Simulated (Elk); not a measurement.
# Turning relativity up and down in Ta (fcc type)

```
CELL_PARAMETERS angstrom
0.00000 2.09234 2.09234
2.09234 0.00000 2.09234
2.09234 2.09234 0.00000
ATOMIC_POSITIONS crystal
Ta 0.00000 0.00000 0.00000
```

This is a prototype cell at a chosen volume, and whether it is the ground state is a separate question.

Computed with Elk 11.2.3 (with local patches); functional PBE, with spin–orbit coupling. Settings: a Γ-centred 16×16×16 k mesh, Fermi–Dirac smearing of 0.082 eV, R·Kmax = 7.5, lmax = 8, sphere radii Ta 2.58 bohr, no spin polarisation. Methods: all-electron APW+lo with Dirac cores.

Elk adds spin–orbit coupling in a second variation, which leaves splittings of heavy p states low (gaps of thallium halides came out 0.2 eV above those of Dirac's equation). Elk's basis wasn't converged run by run.

The speed of light is multiplied by the factor in the first column at a fixed cell: 100 is the non-relativistic limit, and factors under 1 make relativity stronger than in nature. Core levels are depths below the Fermi level (valence top where gapped); d and s states are counted within 12 eV under the Fermi level. The bcc partner has the same volume and radius and a 16×16×16 mesh; energies are extrapolated to zero smearing.

```tsv
c/c0	N(EF), interpolated DOS (states/eV/atom)	Ta 4s (eV)	Ta 4p splitting (eV)	centre of filled d (eV)	filled s in the sphere (e)	E(fcc) − E(bcc) (meV/atom)	sphere electrons − Z, Ta
1	1.35	534.3	62.97	?	0.42	237.5	-1.906
1.5	1.40	483.1	24.57	-1.89	0.35	328.5	-1.866
2	?	467.7	13.25	-1.90	?	358.8	-1.849
100	1.59	449.3	0.01	-1.90	0.31	392.3	-1.824
```

Task: Fill in "centre of filled d (eV)" for the row "1".

Result: -1.86.

Task: Give the missing entry: row "2", column "N(EF), interpolated DOS (states/eV/atom)".

Result: 1.47.

Task: Fill in "filled s in the sphere (e)" for the row "2".

Result: 0.33.

Task: How does the Ta 4p splitting scale with c?

Result: From c/c0 = 1 to 2 it falls from 62.97 to 13.25 eV, a power of c^-2.25. First-order theory gives c^−2; the excess comes from higher orders in (Z/c)², which pull the p1/2 state in.

Cost: 8 timed runs behind this took 93 s to 1.8 min of wall time each (median 95 s), on one thread of Arm Neoverse V2. Launch command: `OMP_NUM_THREADS=1 elk`. The hosts were shared, so the times are rough.
